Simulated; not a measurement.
input.yaml

```yaml
crystal:
  lattice:
    - [-2.4354226157, 2.4354226157, 2.4354226157]
    - [2.4354226157, -2.4354226157, 2.4354226157]
    - [2.4354226157, 2.4354226157, -2.4354226157]
  atoms:
    - { symbol: Sr, position: [0.0, 0.0, 0.0] }
hamiltonian:
  xc: blyp
  pseudopotentials:
    kind: paw
    paw:
      Sr: "pseudopotentials/Sr.paw"
basis:
  ecutwfc: 420
  fft_grid_basis: typed
kpoints:
  mp_grid: { grid: [11, 11, 11], shift: [0, 0, 0] }
magnetization:
  spin_polarized: false
scf:
  occupations: { method: fermi_dirac, width: 0.1 }
  lower_state_search: "off"
output:
  stress: true
  write_density: true
  write_potential: true
  elf: true
  volumetric_format: npy
```

Output

```
Engine: dft, x86_64-unknown-linux-gnu
Pseudopotentials: kind: paw
Pseudopotential: Sr, paw, valence charge 10, recommended cutoff 420 eV (normal) 
Functional definition: BLYP
  parameter beta = 0.0042
  parameter a = 0.04918
  parameter b = 0.132
  parameter c = 0.2533
  parameter d = 0.349
  exchange = b88_x(beta = beta)
  correlation = lyp_c(a = a, b = b, c = c, d = d)
Crystal: 1 atoms, lattice volume = 57.781 Å³
Basis set: ecut = 420 eV, 1157 PW (Γ), exchange–correlation on 60×60×60 points (8 copies of the dense FFT grid, shifted against one another)
Bands: 9, of which v1, the nominal top of the filled ones, is band 5 counted from 1 (4 counted from 0)
Symmetry: 48 space group operations
Space group: Im-3m (ITA 229), of the structure as read, at distance tolerance 3.9e-5 Å
k-points: 56 of 1331
Non-local potential: Sr, projectors of the file, l = 0: 3, l = 1: 2, l = 2: 2
PAW form: soft (Blöchl's): semilocal exchange-correlation on the pseudo side does not see the compensation charge
PAW frozen core: Sr, regenerated for the run's functional, and the local potential with it (the file was generated under x = pbe(κ = 0.804, μ = 0.2195149727645171), c = pbe(β = 0.06672455060314922))
PAW one-centre angular grid: Sr, 110 points (default); XC on 64 Gauss nodes
Initial density: superposition of atomic densities (neutral atoms: chi_scale 0, normalization atom), corrected by the library's trained network
Initial wavefunctions: pseudopotential atomic-orbital guess
Functional: x = b88, c = lyp
SCF iter   1: F=—  HF=-3556.613478 eV  |F-HF|=—  |Δ(HF+E_count)|=         —  Δρ=2.59e-3  dr2=2.46e-3  ethr=1.77e-3  ⟨swp⟩=6.7  Hψ=4440  notcnv=0
SCF iter   2: F=—  HF=-3556.614642 eV  |F-HF|=—  |Δ(HF+E_count)|=   1.16e-3  Δρ=1.44e-3  dr2=1.20e-3  ethr=2.46e-5  ⟨swp⟩=2.4  Hψ=1172  notcnv=0
SCF iter   3: F=—  HF=-3556.615643 eV  |F-HF|=—  |Δ(HF+E_count)|=   1.00e-3  Δρ=3.10e-4  dr2=8.76e-5  ethr=1.20e-5  ⟨swp⟩=3.0  Hψ=817  notcnv=0
SCF iter   4: F=—  HF=-3556.615731 eV  |F-HF|=—  |Δ(HF+E_count)|=   8.84e-5  Δρ=7.61e-5  dr2=3.31e-6  ethr=8.76e-7  ⟨swp⟩=3.0  Hψ=815  notcnv=0
SCF iter   5: F=—  HF=-3556.615735 eV  |F-HF|=—  |Δ(HF+E_count)|=   3.33e-6  Δρ=2.74e-5  dr2=4.13e-7  ethr=3.31e-8  ⟨swp⟩=2.9  Hψ=811  notcnv=0
SCF iter   6: F=-3556.615736 eV  HF=-3556.615736 eV  |F-HF|=7.98e-8  |Δ(HF+E_count)|=   8.37e-7  Δρ=5.95e-6  dr2=2.40e-8  ethr=1.00e-9  ⟨swp⟩=12.2  Hψ=4272  notcnv=0
SCF 1 converged in 6 iterations: F = -3556.615736 eV  dr2 = 2.40e-8
SCF converged after 6 iterations
Free energy (F): -3556.615736 eV
Harris-Foulkes:  -3556.615736 eV  (|F-HF|=7.98e-8)
Internal energy: -3556.571581 eV  (E = F + TS)
E sigma→0 (E₀):  -3556.593658 eV
Entropy (-TS):   -0.044155 eV (-44.155 meV/atom)
Fermi energy:    5.184788 eV
--- Per-component energies (eV) ---
  E_band       = -136.945837
  E_kinetic    = 241.063727
  E_local      = -786.060993  (includes V_loc(G=0)·N_el)
  E_nonlocal   = 204.031606
  E_hartree    = 200.543370
  E_xc         = -168.995578
  E_vxc        = -155.698003  (∫ρ·V_xc dr)
  E_paw        = -2709.296561  (= ΣΔE_a)
  E_vpaw       = -41.368585  (= ΣTr[D̂ρ^β])
  E_aug_tail   = -0.000001  (compensation charges beyond the density's cutoff)
  E_ewald      = -537.932012
  E_core_change = 0.074863  (= ΣΔE_core)
  E_smearing   = -0.044155  (= −TS)
  E_closure    = 0.000000  (closes the sum)
  Σ components = -3556.615736   (vs F -3556.615736, Δ=0.00e0)
--- Stress (GPa, compression-positive) ---
       -0.365553      -0.000000      -0.000000
       -0.000000      -0.365553      -0.000000
        0.000000       0.000000      -0.365553
  P = ⅓ Tr σ = -0.3656 GPa (-3.656 kbar)
--- Band table (eV; the first three rows and the last of 56) ---
  k-point 0: bands = ["-31.6505", "-13.5379", "-13.5379", "-13.5379", "1.6470", "7.3444", "7.3444", "7.3444", "8.5774"]
  k-point 1: bands = ["-31.6495", "-13.5514", "-13.5424", "-13.5378", "1.7819", "7.2348", "7.2682", "7.4711", "8.4254"]
  k-point 2: bands = ["-31.6470", "-13.5873", "-13.5544", "-13.5378", "2.1722", "6.9347", "6.9724", "7.8448", "8.2977"]
  k-point 55: bands = ["-31.6294", "-13.6574", "-13.6553", "-13.6553", "5.0784", "5.1269", "8.4102", "8.4299", "8.4299"]
```

Timing: the BLYP equation of state behind this took 0.85 s on 2 threads (processor not recorded). The program was a development build.
